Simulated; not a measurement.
## Relaxing an invented SiGe2 structure

Level of theory: DFT PBE, scalar-relativistic, plane waves, PAW. Cutoff 420 eV, Gaussian smearing, Γ-centred meshes. Cell and atoms relax first on a coarse mesh, the cell is then made exact in the group found at 0.06 to 0.08 Å, and last on a converged mesh; the steps can't lower the symmetry of their start. No spin polarisation.

This trial cell of SiGe2 was written down by chemical analogy (Imma, No. 74). Its size is a guess.

```
CELL_PARAMETERS angstrom
-1.97000 1.97000 8.35500
1.97000 -1.97000 8.35500
1.97000 1.97000 -8.35500
ATOMIC_POSITIONS crystal
Si 0.20830 0.95830 0.25000
Si 0.79170 0.04170 0.75000
Ge 0.12500 0.37500 0.75000
Ge 0.54170 0.29170 0.25000
Ge 0.87500 0.62500 0.25000
Ge 0.45830 0.70830 0.75000
```

Energies over the elements count from the elements' standard structures at the same level, with no fitted energy shifts.

Problem. Where does the relaxation end?

Solution. The symmetry stays Imma (No. 74). The volume per atom grows by 4.5 %, from 21.6 to 22.6 Å³. The shortest distance goes from 2.41 Å (Si–Ge, Ge–Ge and Si–Si) to 2.40 Å (Si–Si). The end is written in a standard setting, so origin, axes and order of atoms can differ from the start's. Conventional cell: a = 3.993 Å, b = 3.998 Å, c = 16.970 Å. Around Si lie 2 Si at 2.40 Å and 2 Ge at 2.44 Å; Ge on its first site is surrounded by 2 Si at 2.44 Å and 2 Ge at 2.47 Å; around Ge on its second site lie 4 Ge at 2.47 Å.

```xyz
6
Lattice="-1.9966 1.9992 8.4849 1.9966 -1.9992 8.4849 1.9966 1.9992 -8.4849" Properties=species:S:1:pos:R:3 pbc="T T T"
Si    1.9966    0.9996    3.5799
Si    0.0000    0.9996    4.9050
Ge    0.0000    0.9996   10.6725
Ge    0.0000    2.9988    0.7265
Ge    1.9966    0.9996   -2.1877
Ge    1.9966   -0.9996    7.7584
```

Problem. Give its energy and gap.

Solution.

- Formation energy: +0.014 eV/atom
- Gap on the 12×12×12 mesh of the 6-atom cell: 0.41 eV

The formation energy is too near zero to say whether this cell lies below the elements.

The last run used Gaussian smearing of 0.02 eV. Kohn–Sham gaps at this level usually fall short of measured ones. A later test with randomly moved atoms came back to the same energy, though modes that don't fit the test's cell weren't probed.

Cost: of two of the runs behind this (PBE cell relaxation; inputs of 6 atoms), the shorter took 2.4 min of wall time and the longer 11 min, on one thread of Intel Xeon at 2.5 GHz (Skylake/Cascade Lake). Launch command: `dft run input.yaml --threads 1 --pin off --max-ram 2560MiB --backend cpu --events-out ev --progress --plain --runs-dir out`. The hosts were shared, and the program was a development build.
